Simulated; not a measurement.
## Computed properties of SbBi (buckled honeycomb monolayer)

All numbers come from a PAW code. (Calculated; non-magnetic; the phase may be known or hypothetical.)

SbBi (buckled honeycomb monolayer), relaxed with r2SCAN. In-plane lattice: a = 4.214 Å, b = 4.214 Å, γ = 120.0°; thickness between the outer nuclei 1.66 Å. Sb has 3 Bi at 2.94 Å; Bi has 3 Sb at 2.94 Å.

```yaml
crystal:
  lattice:
    - [4.21400, 0.00000, 0.00000]
    - [-2.10700, 3.64943, 0.00000]
    - [0.00000, 0.00000, 26.95119]
  atoms:
    - { symbol: Sb, position: [0.33333, 0.66667, 0.31385] }
    - { symbol: Bi, position: [0.66667, 0.33333, 0.37538] }
```
The sheet repeats along a and b alone.

Relaxed lattice by functional, symmetry kept:

| functional | k mesh | a (Å) | thickness (Å) |
| --- | --- | --- | --- |
| PBE | 6×6×1 | 4.249 | 1.67 |
| r2SCAN | 6×6×1 | 4.214 | 1.66 |
| PBEsol | 6×6×1 | 4.164 | 1.67 |
| LDA | 6×6×1 | 4.123 | 1.66 |
| HSE06 | 6×6×1 | 4.199 | 1.65 |

Gaps on the r2SCAN cell, each the least over its mesh and the special points:

| level | k mesh | gap (eV) | kind | edges | least direct gap (eV) |
| --- | --- | --- | --- | --- | --- |
| LDA | 12×12×1 | 0.94 | direct | Γ | 0.94 |
| PBE | 12×12×1 | 1.02 | direct | Γ | 1.02 |
| PBE+SOC | 12×12×1 | 0.41 | direct | Γ | 0.41 |
| r2SCAN | 12×12×1 | 1.35 | direct | Γ | 1.35 |
| HSE06 | 6×6×1 | 1.53 | direct | Γ | 1.53 |
| HSE06+SOC | 6×6×1 | 0.80 | direct | Γ | 0.80 |
| PBE0 | 6×6×1 | 2.12 | direct | Γ | 2.12 |
| r2SCAN0 | 6×6×1 | 2.31 | direct | Γ | 2.31 |
| LC-ωPBE | 6×6×1 alone | 5.32 | direct | Γ | 5.32 |

PBE, PBE+SOC: smearing of 0.02 eV; the others have fixed occupations.
Wave cutoffs: 420 eV, 500 eV (r2SCAN, r2SCAN0).
A mesh marked alone had no extra points solved.

HSE06 gives a direct gap of 1.53 eV at Γ. Spin-orbit coupling changes the PBE gap by -0.60 eV, to 0.41 eV. Spin-orbit coupling changes the HSE06 gap by -0.73 eV, to 0.80 eV.

r2SCAN covers 64 % of the step from PBE to HSE06. For gaps to 0.1 eV, spin-orbit coupling (up to 0.73 eV here) has to be included. All these functionals give a gap of the same kind, direct.

Only the levels marked +SOC include spin-orbit coupling.

The meshes of the hybrids are coarse, so their gaps aren't converged to the digits shown.

Run times: 14 timed runs behind this (inputs of 2 atoms) needed 5.7 s to 3.1 min of wall time each (median 30 s), on 2 threads of AMD EPYC 7R13 (Zen 3), plus one NVIDIA H100 GPU for 11 of the runs. Of these: PBEsol relaxation, 5.7 s on one NVIDIA H100 GPU, with 2 threads; PBE band structure, 9.7 s on 2 threads; LDA relaxation, 18 s on one NVIDIA H100 GPU, with 2 threads; HSE06 single point, 42 s on one NVIDIA H100 GPU, with 2 threads; PBE relaxation, 45 s on one NVIDIA H100 GPU, with 2 threads; HSE06 relaxation, 3.1 min on one NVIDIA H100 GPU, with 2 threads. Each time covers all that its run computed. The hosts were shared, so the times are rough. The program was a development build.
